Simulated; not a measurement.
# Coordination and ²⁷Al quadrupole coupling in BaAl₂Si₂

Cell: a measured structure from the Crystallography Open Database (COD), its atoms then relaxed with PBE in this cell.

Space group Pnma (No. 62); a = 10.0807, b = 4.2274, c = 10.8742 Å.

```
site  Wyckoff  site symmetry       x       y       z
  Ba       4c            .m.  0.7478  0.2500  0.6751
 Al5       4c            .m.  0.5417  0.2500  0.3816
 Al9       4c            .m.  0.9000  0.7500  0.4530
Si13       4c            .m.  0.6465  0.7500  0.4593
Si17       4c            .m.  0.0245  0.7500  0.6568
```

One atom of each set is listed.

Method: Kohn–Sham DFT, r2SCAN, plane waves and PAW, scalar-relativistic, 500 eV cutoff, Γ-centred 4×8×3 k-points, Fermi–Dirac smearing 0.05 eV.

Q(²⁷Al) = 146.6 mb.

Question: Order the Al environments from the weakest to the strongest quadrupole coupling.
A. Al5: 4 Si at 2.51–2.57 Å
B. Al9: 4 Si at 2.54–2.56 Å; also 2 Al at 3.10 Å

Answer: B (2.03 MHz, η = 0.29), A (3.31 MHz, η = 0.76).

With no gap above 0.1 eV, as in a metal, the gradients converge slowly in k; expect changes of a tenth or more on a denser mesh. With these PAW files V_zz is typically within 2 to 3 % of all-electron values, but misses above 10 % occur on Al. Semilocal functionals make gaps too small and can close them, so the real compound need not be a metal.

Timing: the run behind this (20 atoms in its input) took 2.1 min (wall time) on one thread of Intel Xeon Platinum 8488C (Sapphire Rapids). Command: `dft run input.yaml --threads 1 --pin off --max-ram 2560MiB --backend cpu --events-out ev --progress --plain --runs-dir out`. The host was shared, and the program was a development build.
